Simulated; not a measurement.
# Photoemission of the MXene Sc2C1 with OH ends, part 3 of 4

What would XPS and angle-resolved spectra of the MXene Sc2C1 with OH ends look like?

DFT, PBE, plane-wave PAW, default files, scalar-relativistic (the session's first sound run).

So far, ionisation potential, upper face (eV): step 2 (relaxation) 1.59.

## Step 3: Bands by layer (continued)

Broadened DOS, unweighted empty DOS against E, zero at the valence-band maximum; read off at these points:

| E (eV) | broadened DOS, unweighted empty DOS (states/eV/cell) |
| --- | --- |
| -0.97 | 0 |
| -0.87 | 0 |
| -0.77 | 0 |
| -0.57 | 0 |
| -0.47 | 7.1e-5 |
| -0.37 | 3.9e-4 |
| -0.27 | 0.00178 |
| -0.07 | 0.0234 |
| 0.03 | 0.0684 |
| 0.13 | 0.174 |
| 0.23 | 0.390 |
| 0.43 | 1.36 |
| 0.53 | 2.16 |
| 0.63 | 3.12 |
| 0.73 | 4.14 |
| 0.93 | 6.04 |
| 1.03 | 6.81 |
| 1.13 | 7.38 |
| 1.23 | 7.72 |
| 1.43 | 7.82 |
| 1.53 | 7.95 |
| 1.63 | 8.38 |
| 1.73 | 9.08 |
| 1.93 | 10.3 |
| 2.03 | 10.6 |
| 2.13 | 10.8 |
| 2.23 | 11.4 |
| 2.43 | 13.5 |
| 2.53 | 14.5 |
| 2.63 | 14.8 |

The spectra weight each projected shell by its atomic cross section (Dirac–Hartree–Slater) and angular factor, for unpolarised light with the analyser at 60° from the beam. Broadening, on top of any smearing of the DOS itself: a Gaussian of 0.45 eV and a Lorentzian of 0.05 eV plus 0.03 times the binding energy (full widths), Fermi edge at 77 K. Each atom is damped by exp[−depth/(λ cos θ)], θ = 45° from the normal, λ from the universal curve. Curves are cut 10 eV under the photon energy, above any shell that the free atom's threshold puts out of reach, or at the lower edge of the window: 11.2 eV at 21.2 eV, 29.4 eV at 150 eV, 29.4 eV at 1253.6 eV, 29.4 eV at 1486.7 eV and 29.4 eV at 5950 eV. A star in tables and legends marks shells that hold the states left over by the projection (0.5 % of the filled ones), a stand-in for orbitals that the files don't project on. Dipole terms alone, which is rough above 3 keV; no background, satellites or final-state effects.

Share of each shell in the spectrum's area (%), by photon energy:

| shell | 21.2 eV | 150 eV | 1253.6 eV | 1486.7 eV | 5950 eV |
| --- | --- | --- | --- | --- | --- |
| H 1s | 2.8 | 0.2 | 0.0 | 0.0 | 0.0 |
| O 2s | 0.0 | 12.9 | 14.7 | 15.1 | 21.1 |
| O 2p | 57.1 | 25.4 | 3.3 | 2.8 | 1.0 |
| Sc 4s | 0.1 | 0.2 | 0.7 | 0.8 | 2.5 |
| Sc 3p | 0.0 | 47.5 | 78.0 | 78.1 | 72.7 |
| Sc 3d | 20.2 | 9.6 | 1.0 | 0.9 | 0.2 |
| C 2s | 1.6 | 2.4 | 2.0 | 2.0 | 2.4 |
| C 2p | 18.1 | 1.6 | 0.2 | 0.1 | 0.0 |

Regions along c: top from 12.4 to 18.4 Å, middle from 9.5 to 12.4 Å. The top region's edge passes close to a layer, so the weights are only a guide.

States with weight above 0.08 nearest the zero at K of the zone, within the window kept, -7.7 to 3.0 eV (levels that the program groups as degenerate share a row):

| E (eV) | weight, total | weight, top | weight, middle |
| --- | --- | --- | --- |
| -4.97 | 1.00 | 0.48 | 0.05 |
| -4.96 | 1.00 | 0.48 | 0.05 |
| -4.62 | 2.00 | 0.96 | 0.09 |
| -1.83 | 2.00 | 0.12 | 1.76 |
| -0.97 | 1.00 | 0.07 | 0.86 |
| 2.98 | 1.00 | 0.20 | 0.61 |

States with weight above 0.08 nearest the zero at Γ of the zone, within the window kept, -7.7 to 3.0 eV (levels that the program groups as degenerate share a row):

| E (eV) | weight, total | weight, top | weight, middle |
| --- | --- | --- | --- |
| -4.03 | 2.00 | 0.91 | 0.18 |
| -3.92 | 2.00 | 0.95 | 0.09 |
| -1.82 | 1.00 | 0.12 | 0.75 |
| 0.00 | 2.00 | 0.15 | 1.69 |
| 0.46 | 1.00 | 0.46 | 0.01 |
| 0.61 | 1.00 | 0.45 | 0.05 |
| 1.68 | 1.00 | 0.09 | 0.01 |
| 2.38 | 1.00 | 0.23 | 0.02 |
| 2.52 | 1.00 | 0.19 | 0.62 |
| 2.58 | 2.00 | 0.30 | 1.39 |

States with weight above 0.08 nearest the zero at M of the zone, within the window kept, -7.7 to 3.0 eV (levels that the program groups as degenerate share a row):

| E (eV) | weight, total | weight, top | weight, middle |
| --- | --- | --- | --- |
| -5.38 | 1.00 | 0.45 | 0.10 |
| -5.15 | 1.00 | 0.48 | 0.04 |
| -4.13 | 1.00 | 0.48 | 0.05 |
| -4.10 | 1.00 | 0.48 | 0.03 |
| -2.29 | 1.00 | 0.07 | 0.87 |
| -0.97 | 1.00 | 0.08 | 0.83 |
| -0.42 | 1.00 | 0.07 | 0.87 |
| 0.79 | 1.00 | 0.16 | 0.69 |

The largest force component on a free atom is 0.004 eV/Å, so the atoms are at rest for these settings too.

## Step 4: Core levels by total-energy differences

One site of each element is chosen, so the run gives levels and no shifts between sites. Each chosen atom gets a core hole in a self-consistent pass of its own.

Contents of input.yaml:

```yaml
crystal:
  lattice:
    - [6.6085257111, 0.0, 0.0]
    - [-3.3042628555, 5.7231511473, 0.0]
    - [0.0, 0.0, 21.86]
  atoms:
    - { symbol: H, position: [0.0, 0.0, 0.6585474669] }
    - { symbol: H, position: [0.0, 0.5, 0.6585474669] }
    - { symbol: H, position: [0.5, 0.0, 0.6585474669] }
    - { symbol: H, position: [0.5, 0.5, 0.6585474669] }
    - { symbol: O, position: [0.0, 0.0, 0.6142843258] }
    - { symbol: O, position: [0.0, 0.5, 0.6142843258] }
    - { symbol: O, position: [0.5, 0.0, 0.6142843258] }
    - { symbol: O, position: [0.5, 0.5, 0.6142843258] }
    - { symbol: Sc, position: [0.3333333333, 0.6666666667, 0.5577610717] }
    - { symbol: Sc, position: [0.3333333333, 0.1666666667, 0.5577610717] }
    - { symbol: Sc, position: [0.8333333333, 0.6666666667, 0.5577610717] }
    - { symbol: Sc, position: [0.8333333333, 0.1666666667, 0.5577610717] }
    - { symbol: C, position: [0.1666666667, 0.3333333333, 0.5] }
    - { symbol: C, position: [0.1666666667, 0.8333333333, 0.5] }
    - { symbol: C, position: [0.6666666667, 0.3333333333, 0.5] }
    - { symbol: C, position: [0.6666666667, 0.8333333333, 0.5] }
    - { symbol: Sc, position: [0.0, 0.0, 0.4422389283] }
    - { symbol: Sc, position: [0.0, 0.5, 0.4422389283] }
    - { symbol: Sc, position: [0.5, 0.0, 0.4422389283] }
    - { symbol: Sc, position: [0.5, 0.5, 0.4422389283] }
    - { symbol: O, position: [0.3333333333, 0.6666666667, 0.3857156742] }
    - { symbol: O, position: [0.3333333333, 0.1666666667, 0.3857156742] }
    - { symbol: O, position: [0.8333333333, 0.6666666667, 0.3857156742] }
    - { symbol: O, position: [0.8333333333, 0.1666666667, 0.3857156742] }
    - { symbol: H, position: [0.3333333333, 0.6666666667, 0.3414525331] }
    - { symbol: H, position: [0.3333333333, 0.1666666667, 0.3414525331] }
    - { symbol: H, position: [0.8333333333, 0.6666666667, 0.3414525331] }
    - { symbol: H, position: [0.8333333333, 0.1666666667, 0.3414525331] }
kpoints:
  mp_grid: { grid: [6, 6, 1] }
scf:
  occupations: { method: fermi_dirac, width: 0.05 }
  n_extra_bands: 20
hamiltonian:
  xc: pbe
  pseudopotentials: { kind: paw }
output:
  forces: true
  write_potential: true
  volumetric_format: []
  core_levels:
    shells: { C: "1s", Sc: "2p", O: "1s" }
    counted_from: conduction_bottom
    add_spin: false
```

Launch:

```sh
dft run input.yaml --threads 4 --pin off --max-ram 14336MiB --backend cpu --events-out ev --progress --plain --runs-dir out
```

Numbers of over 12 decimals in the logs are rounded to 6 here.

Output:

```text
[...]
Crystal: 28 atoms, lattice volume = 826.780 Å³
Basis set: ecut = 420 eV, 16105 PW (Γ), exchange–correlation on 90×90×300 points (8 copies of the dense FFT grid, shifted against one another)
Bands: 100, of which v1, the nominal top of the filled ones, is band 80 counted from 1 (79 counted from 0)
Symmetry: 48 space group operations
[...]
k-points: 7 of 36
[...]
SCF iter   1: F=—  HF=-22779.251851 eV  |F-HF|=—  |Δ(HF+E_count)|=         —  Δρ=2.51e-3  dr2=2.32e-1  ethr=1.77e-3  ⟨swp⟩=16.4  Hψ=4214  notcnv=0  defer=11
[...]
SCF iter   8: F=-22779.194050 eV  HF=-22779.194050 eV  |F-HF|=1.63e-7  |Δ(HF+E_count)|=   9.57e-7  Δρ=2.87e-6  dr2=4.89e-8  ethr=6.25e-11  ⟨swp⟩=35.4  Hψ=7428  notcnv=0
SCF 1 converged in 8 iterations: F = -22779.194050 eV  dr2 = 4.89e-8
[...]
── core hole 1/3: 1s of O 4 ──
── 1s of O 4: 531.242 eV over the cell without the hole, in 23 iterations ──
── core hole 2/3: 2p of Sc 8 ──
── 2p of Sc 8: 398.569 eV over the cell without the hole, in 22 iterations ──
── core hole 3/3: 1s of C 12 ──
── 1s of C 12: 280.630 eV over the cell without the hole, in 23 iterations ──
SCF converged after 8 iterations
Free energy (F): -22779.194050 eV
[...]
Internal energy: -22779.193210 eV  (E = F + TS)
E sigma→0 (E₀):  -22779.193630 eV
Entropy (-TS):   -0.000840 eV (-0.030 meV/atom)
Fermi energy:    2.257732 eV
[...]
--- Forces (eV/Å), atoms counted from 1 ---
  atom   1  H      0.00000000     0.00000000    -0.00430155
  atom   2  H      0.00000000     0.00000000    -0.00430155
  atom   3  H      0.00000000     0.00000000    -0.00430155
  atom   4  H      0.00000000     0.00000000    -0.00430155
  atom   5  O      0.00000000     0.00000000     0.00159536
  atom   6  O      0.00000000     0.00000000     0.00159536
  atom   7  O      0.00000000     0.00000000     0.00159536
  atom   8  O      0.00000000     0.00000000     0.00159536
  atom   9  Sc    -0.00000000    -0.00000000     0.00103295
  atom  10  Sc    -0.00000000    -0.00000000     0.00103295
  atom  11  Sc    -0.00000000    -0.00000000     0.00103295
  atom  12  Sc    -0.00000000    -0.00000000     0.00103295
  atom  13  C     -0.00000000     0.00000000     0.00000000
  atom  14  C      0.00000000    -0.00000000     0.00000000
  atom  15  C      0.00000000    -0.00000000     0.00000000
  atom  16  C     -0.00000000    -0.00000000     0.00000000
  atom  17  Sc     0.00000000     0.00000000    -0.00103295
  atom  18  Sc     0.00000000     0.00000000    -0.00103295
  atom  19  Sc     0.00000000     0.00000000    -0.00103295
  atom  20  Sc     0.00000000     0.00000000    -0.00103295
  atom  21  O      0.00000000    -0.00000000    -0.00159536
  atom  22  O     -0.00000000    -0.00000000    -0.00159536
  atom  23  O     -0.00000000    -0.00000000    -0.00159536
  atom  24  O     -0.00000000    -0.00000000    -0.00159536
  atom  25  H     -0.00000000    -0.00000000     0.00430155
  atom  26  H     -0.00000000    -0.00000000     0.00430155
  atom  27  H     -0.00000000    -0.00000000     0.00430155
  atom  28  H     -0.00000000    -0.00000000     0.00430155
  max |Σ_I F_I| component: 9.85e-18 eV/Å
--- Band table (eV; the first three rows and the last of 7) ---
  k-point 0: bands = [... 76 lower, 1.5841, 1.5841, 2.0009, 2.0009, 2.4591, 2.6154, 2.7914, 2.7914, ... 16 higher]
  k-point 1: bands = [... 76 lower, 1.3147, 1.5906, 1.6924, 1.9393, 2.6215, 2.7014, 2.8811, 3.1360, ... 16 higher]
  k-point 2: bands = [... 76 lower, 1.0121, 1.1035, 1.6189, 1.8075, 2.9638, 2.9956, 3.1324, 3.8034, ... 16 higher]
  k-point 6: bands = [... 76 lower, 1.0285, 1.2949, 1.2949, 1.2949, 3.7098, 3.7098, 3.7098, 3.8736, ... 16 higher]
--- Core levels from the conduction bottom, as differences alone (as output.core_levels.counted_from types it; a hole's nearest image at 6.6 Å) ---
  the holes have no spin, as output.core_levels.add_spin types it
  atom         alike  shell      binding/eV   shift/eV difference/eV images/eV   SCF
  O 4              8     1s               –     +0.000       531.242         –    23
  Sc 8             8     2p               –     +0.000       398.569         –    22
  C 12             4     1s               –     +0.000       280.630         –    23
  the dataset of O with a 1s hole: scattering error 0.001 eV (0.001 eV in the local channel); free atom: scalar-relativistic, large and small components
  the dataset of Sc with a 2p hole: scattering error 0.004 eV; free atom: scalar-relativistic, large and small components
  the two lines of Sc's 2p: 2p1/2 +3.005 eV and 2p3/2 -1.503 eV off its levels, 1 : 2 in strength
  the dataset of C with a 1s hole: scattering error 0.003 eV (0.001 eV in the local channel); free atom: scalar-relativistic, large and small components
```

Elapsed: 1.9 min, on 4 threads of Arm Neoverse V2, shared host; peak memory 2.5 GiB; 7.5 min of CPU time.

Levels are total-energy differences with one electron taken from the core. The electron stays in the lowest empty state, so these are excitation energies, not binding energies. The hole's nearest image is 6.6 Å away, and the holes carry no spin, so absolute levels are rough.

| atom | region | shell | level (eV) | shift (eV) | j lines (eV) | doubts |
| --- | --- | --- | --- | --- | --- | --- |
| O5 | layer 2 | 1s | 531.24 | - | - | - |
| Sc9 | layer 3 | 2p | 398.57 | - | 401.57 / 397.07 | - |
| C13 | inner group | 1s | 280.63 | - | - | - |

Levels of p, d and f shells are means over their two j lines, weighted by degeneracy; the splitting comes from the atom's own solve. 

(Part 3 of 4 ends here.)

[Logs are printed without paths, hosts, clocks, repeated set-up lines and the standing remarks that a program may print on its own settings, such as how far it seeks lower states.]

[Hosts, paths, dates, database ids (printed as entryN), source tags and the programs' standing remarks are cut or masked in the printed files.]

[Maps of the electrostatic potential energy from the program leave out the sawtooth potential of an applied field or a dipole correction, so their vacuum need not be flat; work functions include it.]
